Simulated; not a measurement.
Computed with DFT PBE, scalar-relativistic, plane waves, PAW. Each cell gets a short relaxation within its symmetry: 420 eV, a coarse mesh through Γ, smearing of 0.2 eV, at most 16 steps to 0.08 eV/Å and 0.8 GPa. No spin polarisation. Energies are free energies per atom, good to about 0.1 eV/atom between metallic cells, end volumes are rough, and groups of ends are read at 0.1 Å.

Two unrelaxed guesses for Sb₇S:

A.

```
CELL_PARAMETERS angstrom
6.52311 0.00000 0.00000
0.00000 6.52311 0.00000
0.00000 0.00000 6.52311
ATOMIC_POSITIONS crystal
Sb 0.50000 0.00000 0.00000
Sb 0.00000 0.50000 0.00000
Sb 0.00000 0.00000 0.50000
Sb 0.23791 0.23791 0.23791
Sb 0.76209 0.76209 0.23791
Sb 0.76209 0.23791 0.76209
Sb 0.23791 0.76209 0.76209
S 0.50000 0.50000 0.50000
```

B.

```
CELL_PARAMETERS angstrom
0.00000 5.16791 5.16791
5.16791 0.00000 5.16791
5.16791 5.16791 0.00000
ATOMIC_POSITIONS crystal
Sb 0.50000 0.50000 0.50000
Sb 0.76343 0.23657 0.23657
Sb 0.23657 0.76343 0.76343
Sb 0.23657 0.76343 0.23657
Sb 0.76343 0.23657 0.76343
Sb 0.23657 0.23657 0.76343
Sb 0.76343 0.76343 0.23657
S 0.25000 0.25000 0.25000
```

Question: Which is lower as given, and which after relaxing?

Answer: As given, A is lower by 0.29 eV/atom. Relaxed, A is lower by 0.26 eV/atom, so the order holds. A goes from P-43m at 34.7 Å³/atom to P-43m at 39.9 Å³/atom and gains 0.28 eV/atom. B goes from F-43m at 34.5 Å³/atom to F-43m at 35.5 Å³/atom and gains 0.30 eV/atom. The closest pair in A goes from Sb–Sb at 2.78 Å to Sb–S at 2.72 Å. The closest pair in B goes from Sb–Sb at 2.72 Å to Sb–Sb at 3.04 Å. At the end: counting Sb atoms around S (those within 1.25 times the shortest such distance or 1.15 times the sum of covalent radii, 1.27 where that leaves under three; a plus sign parts nearer from farther groups; the shortest distance is added where it exceeds 1.18 times the sum of covalent radii), A has S 4 and B has S 12+4 from 3.7 Å. A and B both hold Sb–Sb bonds in all directions. The lowest end among all the guesses of this search lies 0.25 eV/atom under the better of the two.

Spin–orbit coupling, which can matter for Sb, is left out.

Cost: of two of the runs behind this (PBE cell relaxation; inputs of 8 atoms), the shorter took 63 s of wall time and the longer 69 s, on one thread of Intel Xeon at 2.5 GHz (Skylake/Cascade Lake). Launch command: `dft run input.yaml --threads 1 --pin off --max-ram 2560MiB --backend cpu --events-out ev --progress --plain --runs-dir out`. The hosts were shared with other jobs. The program was a development build.
